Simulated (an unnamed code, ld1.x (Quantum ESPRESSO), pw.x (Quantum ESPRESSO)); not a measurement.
# From atom to crystal: TM potential for platinum (Pt)

```json
{"Element": "platinum", "Generator": "ld1.x (Quantum ESPRESSO) 7.5", "Type": "norm-conserving Troullier–Martins (Kleinman–Bylander form)", "Functional": "PBE", "Relativity": "scalar-relativistic", "Frozen core": "[Xe] 4f14", "Valence charge": "10", "Reference configuration": "5d9 6s1 6p0", "Partial waves": "6p (bound, empty): rc 3.60 bohr; 5d (bound): rc 1.95 bohr; 6s (bound): rc 3.64 bohr", "Local potential": "the s channel", "Core correction": "none"}
```

Atomic tests: cutoffs needed: 40 Ry and 50 Ry (the cutoffs (Ry, on a coarse ladder) from which the occupation-weighted sum of valence levels, in a spherical-Bessel basis at the reference potential, stays within 10 and 1 mRy of its value at 400 Ry); ghost test: no extra level below or beside the all-electron valence levels (p, d, s, f tested) (spherical-Bessel basis up to 400 Ry, 20 bohr box); configuration tests: 1 of 7 tests not solved or not reliable.

Crystal test: diamond Pt in pw.x 7.5, no spin, 8³ k-points, Fermi–Dirac smearing 0.01 Ry, cutoffs 60/240 Ry. The reference is all-electron LAPW (unnamed code) with the same functional, mesh and smearing; V0 and B0 come from Birch–Murnaghan fits to the pressures at five volumes. Errors are pseudo minus all-electron; Δ is the rms difference of the E(V) curves that follow from these fits, minima aligned, over ±6 % about the mean V0. Mesh and smearing are coarse, so the numbers serve the comparison and aren't converged zero-temperature values; the lattice is a test structure that the element need not adopt.

| V (Å³/atom) | P all-electron (GPa) | P pseudo (GPa) |
| --- | --- | --- |
| 22.974 | 6.61 | -26.15 |
| 23.578 | 3.04 | -26.69 |
| 24.183 | -0.00 | -27.00 |
| 24.788 | -2.58 | -27.12 |
| 25.392 | -4.77 | -27.11 |

All-electron: a0 = 5.784 Å (V0 = 24.18 Å³/atom), B0 = 111.9 GPa.

Pseudopotential: mean pressure error (GPa): -27.28. The pressure does not cross zero within the volumes sampled, so no fit is given. The largest radius (3.64 bohr) exceeds half the bond length (2.37 bohr), so the spheres overlap, which is one possible source of error among others. This is a poor potential for the solid. The pseudo pressure rises with volume over part of the range, a mechanical instability. Atomic configuration tests: 1 of 7 tests not solved or not reliable.

Task: At the middle volume, how do free energy and pressure move when the wave cutoff is lowered (ecutrho kept at four times it)?

Result:

```json
{"cutoff (Ry)": "27", "shift of F (meV/atom)": "+4135.6", "shift of P (GPa)": "-116.86"}
{"cutoff (Ry)": "36", "shift of F (meV/atom)": "+365.9", "shift of P (GPa)": "-17.64"}
{"cutoff (Ry)": "48", "shift of F (meV/atom)": "+3.6", "shift of P (GPa)": "-0.14"}
```

Input at the middle volume:

```
&control
  calculation='scf', prefix='x', pseudo_dir='./', outdir='./tmp', tstress=.true., disk_io='none'
/
&system
  ibrav=0, nat=2, ntyp=1, ecutwfc=60, ecutrho=240, nbnd=18,
  occupations='smearing', smearing='fd', degauss=0.01
/
&electrons
  conv_thr=1e-09, mixing_beta=0.4, electron_maxstep=70
/
ATOMIC_SPECIES
Pt 1.0 Pt.UPF
CELL_PARAMETERS angstrom
  0.00000000 2.89181202 2.89181202
  2.89181202 0.00000000 2.89181202
  2.89181202 2.89181202 0.00000000
ATOMIC_POSITIONS crystal
Pt 0.0000 0.0000 0.0000
Pt 0.2500 0.2500 0.2500
K_POINTS automatic
8 8 8 0 0 0
```

```bash
pw.x < Pt.scf.in > Pt.scf.out
```

Lines of the output:

```
Message from routine setup:
     using ibrav=0 with symmetry is DISCOURAGED, use correct ibrav instead
     lattice parameter (alat)  =       7.7283  a.u.
     unit-cell volume          =     326.3899 (a.u.)^3
     number of electrons       =        20.00
     number of Kohn-Sham states=           18
     kinetic-energy cutoff     =      60.0000  Ry
     charge density cutoff     =     240.0000  Ry
     scf convergence threshold =      1.0E-09
     Exchange-correlation= PBE
     number of k points=    29  Fermi-Dirac smearing, width (Ry)=  0.0100
     iteration #  1     ecut=    60.00 Ry     beta= 0.40
     total energy              =    -105.79665755 Ry
     estimated scf accuracy    <       0.17736600 Ry
     iteration #  2     ecut=    60.00 Ry     beta= 0.40
     total energy              =    -105.82704951 Ry
     estimated scf accuracy    <       0.00488525 Ry
     iteration #  3     ecut=    60.00 Ry     beta= 0.40
     total energy              =    -105.82696059 Ry
     estimated scf accuracy    <       0.00145561 Ry
     iteration #  4     ecut=    60.00 Ry     beta= 0.40
     total energy              =    -105.82703642 Ry
     estimated scf accuracy    <       0.00000730 Ry
     iteration #  5     ecut=    60.00 Ry     beta= 0.40
     total energy              =    -105.82703897 Ry
     estimated scf accuracy    <       0.00000433 Ry
     iteration #  6     ecut=    60.00 Ry     beta= 0.40
     total energy              =    -105.82703923 Ry
     estimated scf accuracy    <       0.00000109 Ry
     iteration #  7     ecut=    60.00 Ry     beta= 0.40
     total energy              =    -105.82703930 Ry
     estimated scf accuracy    <       0.00000006 Ry
     iteration #  8     ecut=    60.00 Ry     beta= 0.40
     total energy              =    -105.82703930 Ry
     estimated scf accuracy    <          8.5E-09 Ry
     iteration #  9     ecut=    60.00 Ry     beta= 0.40
     the Fermi energy is     8.8105 ev
!    total energy              =    -105.82703930 Ry
     estimated scf accuracy    <          3.2E-10 Ry
     smearing contrib. (-TS)   =      -0.01994626 Ry
     The total energy is F=E-TS. E is the sum of the following terms:
     one-electron contribution =     -10.40463512 Ry
     hartree contribution      =      21.07861950 Ry
     xc contribution           =     -17.90721626 Ry
     ewald contribution        =     -98.57386115 Ry
     convergence has been achieved in   9 iterations
          total   stress  (Ry/bohr**3)                   (kbar)     P=     -269.96
     Message from routine punch:
     Nothing written, as per user request (disk_io='none')
```

The run at the middle volume (29 k-points, 9 iterations) took about 18 s on one core of a shared host (Neoverse-V1, 32 threads, 247 GiB, load 14).
